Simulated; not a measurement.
input.yaml

```yaml
crystal:
  lattice:
    - [8.2941704965, 0.0, 0.0]
    - [0.0, 8.2941704965, 0.0]
    - [0.0, 0.0, 8.2941704965]
  atoms:
    - { symbol: K, position: [0.0, 0.0, 0.0] }
    - { symbol: K, position: [0.5, 0.5, 0.5] }
    - { symbol: K, position: [0.25, 0.0, 0.5] }
    - { symbol: K, position: [0.75, 0.0, 0.5] }
    - { symbol: K, position: [0.5, 0.25, 0.0] }
    - { symbol: K, position: [0.5, 0.75, 0.0] }
    - { symbol: K, position: [0.0, 0.5, 0.25] }
    - { symbol: K, position: [0.0, 0.5, 0.75] }
hamiltonian:
  xc: rpbe
  pseudopotentials:
    kind: paw
    paw:
      K: "pseudopotentials/K.paw"
basis:
  ecutwfc: 420
  fft_grid_basis: typed
kpoints:
  mp_grid: { grid: [3, 3, 3], shift: [0, 0, 0] }
magnetization:
  spin_polarized: false
scf:
  occupations: { method: fermi_dirac, width: 0.1 }
relax:
  max_steps: 60
  f_tol: 0.01
  cell: {}
```

Terminal output

```
Engine: dft, aarch64-unknown-linux-gnu
Pseudopotentials: kind: paw
Pseudopotential: K, paw, valence charge 9, recommended cutoff 420 eV (normal) 
Functional definition: RPBE
  parameter kappa = 0.804
  parameter beta = 0.06672455060314922
  exchange = rpbe_x(kappa = kappa, mu = beta*pi^2/3)
  correlation = pbe_c(beta = beta)
Crystal: 8 atoms, lattice volume = 570.583 Å³
Basis set: ecut = 420 eV, 11075 PW (Γ), exchange–correlation on 120×120×120 points (8 copies of the dense FFT grid, shifted against one another)
Bands: 44, of which v1, the nominal top of the filled ones, is band 36 counted from 1 (35 counted from 0)
Symmetry: 48 space group operations
Space group: Pm-3n (ITA 223), of the structure as read, at distance tolerance 8.3e-5 Å
k-points: 4 of 27
Non-local potential: K, projectors of the file, l = 0: 3, l = 1: 2, l = 2: 2
PAW form: soft (Blöchl's): semilocal exchange-correlation on the pseudo side does not see the compensation charge
PAW frozen core: K, regenerated for the run's functional, and the local potential with it (the file was generated under x = pbe(κ = 0.804, μ = 0.2195149727645171), c = pbe(β = 0.06672455060314922))
PAW one-centre angular grid: K, 110 points (default); XC on 64 Gauss nodes
Initial density: superposition of atomic densities (neutral atoms: chi_scale 0, normalization atom), corrected by the library's trained network
Initial wavefunctions: pseudopotential atomic-orbital guess
Functional: x = rpbe, c = pbe(β = 0.06672455060314922)
SCF iter   1: F=—  HF=-12336.536362 eV  |F-HF|=—  |Δ(HF+E_count)|=         —  Δρ=1.53e-3  dr2=7.12e-3  ethr=1.77e-3  ⟨swp⟩=12.0  Hψ=862  notcnv=0
SCF iter   2: F=—  HF=-12336.539274 eV  |F-HF|=—  |Δ(HF+E_count)|=   2.91e-3  Δρ=8.77e-4  dr2=2.71e-3  ethr=9.89e-6  ⟨swp⟩=3.5  Hψ=366  notcnv=0
SCF iter   3: F=—  HF=-12336.540589 eV  |F-HF|=—  |Δ(HF+E_count)|=   1.31e-3  Δρ=1.22e-4  dr2=1.68e-4  ethr=3.77e-6  ⟨swp⟩=3.0  Hψ=351  notcnv=0
SCF iter   4: F=—  HF=-12336.540691 eV  |F-HF|=—  |Δ(HF+E_count)|=   1.02e-4  Δρ=4.43e-5  dr2=3.74e-5  ethr=2.34e-7  ⟨swp⟩=2.0  Hψ=197  notcnv=0
SCF iter   5: F=—  HF=-12336.540652 eV  |F-HF|=—  |Δ(HF+E_count)|=   3.83e-5  Δρ=1.59e-5  dr2=3.76e-6  ethr=5.20e-8  ⟨swp⟩=2.2  Hψ=206  notcnv=0
SCF iter   6: F=—  HF=-12336.540654 eV  |F-HF|=—  |Δ(HF+E_count)|=   1.15e-6  Δρ=3.34e-6  dr2=1.52e-7  ethr=5.22e-9  ⟨swp⟩=3.0  Hψ=356  notcnv=0
SCF iter   7: F=-12336.540654 eV  HF=-12336.540654 eV  |F-HF|=1.56e-8  |Δ(HF+E_count)|=   1.06e-7  Δρ=1.26e-6  dr2=1.86e-8  ethr=1.39e-10  ⟨swp⟩=4.0  Hψ=513  notcnv=0
SCF 1 converged in 7 iterations: F = -12336.540654 eV  dr2 = 1.86e-8
...
SCF iter   3: F=—  HF=-12336.663082 eV  |F-HF|=—  |Δ(HF+E_count)|=   7.23e-6  Δρ=6.22e-7  dr2=2.31e-9  ethr=1.09e-10  ⟨swp⟩=2.0  Hψ=338  notcnv=0
SCF iter   4: F=—  HF=-12336.663082 eV  |F-HF|=—  |Δ(HF+E_count)|=   4.92e-9  Δρ=2.16e-7  dr2=9.65e-10  ethr=3.21e-12  ⟨swp⟩=3.0  Hψ=318  notcnv=0
SCF iter   5: F=—  HF=-12336.663082 eV  |F-HF|=—  |Δ(HF+E_count)|=  2.44e-10  Δρ=1.60e-7  dr2=1.84e-10  ethr=1.34e-12  ⟨swp⟩=1.8  Hψ=186  notcnv=0
SCF iter   6: F=-12336.663082 eV  HF=-12336.663082 eV  |F-HF|=1.82e-12  |Δ(HF+E_count)|=  6.37e-11  Δρ=1.57e-8  dr2=2.57e-12  ethr=1.00e-12  ⟨swp⟩=5.0  Hψ=631  notcnv=0
SCF 5 converged in 6 iterations: F = -12336.663082 eV  dr2 = 2.57e-12
relax step   5: F+E_penalty+E_count = -12336.66308157 eV  Δ(F+E_penalty+E_count) = -3.630e-4 eV  max|allowed force component| = 2.420e-19 eV/Å  Δτ_max = 0.0000 Å  P = +0.009 GPa  Ω = 652.770 Å³  stress off target by 8.59e-3 GPa  SCF on the basis re-selected at this cell (its energy is not comparable with the rows above)  (6 SCF iters)
basis re-selected at this cell: Δ(F+E_penalty+E_count) = -3.630e-4 eV, ΔP = +0.001 GPa vs the last step (what re-selecting the basis moved, of the pressure what is left beyond the Pulay correction that the steps carried, after the strain that the cell walked since its last selection, with what the two solves' SCF thresholds leave and, on support functions, any second-order correction that the steps lacked; it is no measure of the basis error at this ecutwfc). This SCF's stress stands 8.59e-3 GPa from its target on what of the cell is left free (relax.cell.stress_tol is 5.00e-2 GPa) and its largest allowed force component is 2.42e-19 eV/Å (relax.f_tol is 1.00e-2 eV/Å): within both
SCF converged after 6 iterations
Free energy (F): -12336.663082 eV
Harris-Foulkes:  -12336.663082 eV  (|F-HF|=1.82e-12)
Internal energy: -12336.402549 eV  (E = F + TS)
E sigma→0 (E₀):  -12336.532815 eV
Entropy (-TS):   -0.260533 eV (-32.567 meV/atom)
Fermi energy:    1.530749 eV
--- Per-component energies (eV) ---
  E_band       = -1172.273306
  E_kinetic    = 2018.070999
  E_local      = -6229.810657  (includes V_loc(G=0)·N_el)
  E_nonlocal   = 96.009361
  E_hartree    = 2237.928280
  E_xc         = -1075.982623
  E_vxc        = -1306.424289  (∫ρ·V_xc dr)
  E_paw        = -6282.476860  (= ΣΔE_a)
  E_vpaw       = -225.975262  (= ΣTr[D̂ρ^β])
  E_aug_tail   = -0.000028  (compensation charges beyond the density's cutoff)
  E_ewald      = -3099.746579
  E_core_change = -0.394443  (= ΣΔE_core)
  E_smearing   = -0.260533  (= −TS)
  E_closure    = 0.000000  (closes the sum)
  Σ components = -12336.663082   (vs F -12336.663082, Δ=0.00e0)
--- Forces (eV/Å), atoms counted from 1 ---
  atom   1  K      0.00000000    -0.00000000    -0.00000000
  atom   2  K      0.00000000    -0.00000000     0.00000000
  atom   3  K      0.00000000    -0.00000000     0.00000000
  atom   4  K      0.00000000     0.00000000    -0.00000000
  atom   5  K      0.00000000    -0.00000000     0.00000000
  atom   6  K     -0.00000000    -0.00000000    -0.00000000
  atom   7  K     -0.00000000     0.00000000     0.00000000
  atom   8  K      0.00000000    -0.00000000    -0.00000000
  max |Σ_I F_I| component: 2.24e-19 eV/Å
--- Stress (GPa, compression-positive) ---
        0.008587      -0.000000       0.000000
        0.000000       0.008587      -0.000000
        0.000000      -0.000000       0.008587
  P = ⅓ Tr σ = 0.0086 GPa (0.086 kbar)
--- Relaxed structure (4 steps of the walk, 4 accepted, 1 SCFs on fresh bases) ---
  F+E_penalty+E_count = -12336.66308157 eV   max|allowed force component| = 2.420e-19 eV/Å   (the final SCF, on the basis selected at the relaxed cell)
  cell:  # Å, volume = 652.7696 Å³
    - [8.674677061032316, 2.0703746902162785e-33, -5.777789833161707e-34]
    - [2.5839560087195413e-33, 8.674677061032316, 6.419766481290786e-35]
    - [-5.777789833161707e-34, 0.0, 8.674677061032316]
  atoms:
    - { symbol: K, position: [1.7082630804238006e-36, -1.1889813387197524e-35, -1.4437090635440095e-36] }
    - { symbol: K, position: [0.5, 0.5, 0.5] }
    - { symbol: K, position: [0.25, 8.760517301819406e-36, 0.5] }
    - { symbol: K, position: [0.75, 4.3167656868585526e-35, 0.5] }
    - { symbol: K, position: [0.5, 0.25, 2.637981482601356e-36] }
    - { symbol: K, position: [0.5, 0.75, 1.54953067029593e-36] }
    - { symbol: K, position: [-3.552582512385798e-36, 0.5, 0.25] }
    - { symbol: K, position: [-9.523944607672503e-37, 0.5, 0.75] }
```

Command:

```sh
dft run input.yaml --threads 4 --pin off --max-ram 8192MiB --backend cpu --events-out ev --progress --plain --runs-dir out
```

On 4 threads of Arm Neoverse V2 (shared host) this took about 7.2 s of wall time and 26 s of CPU time, with 0.88 GiB at the peak.
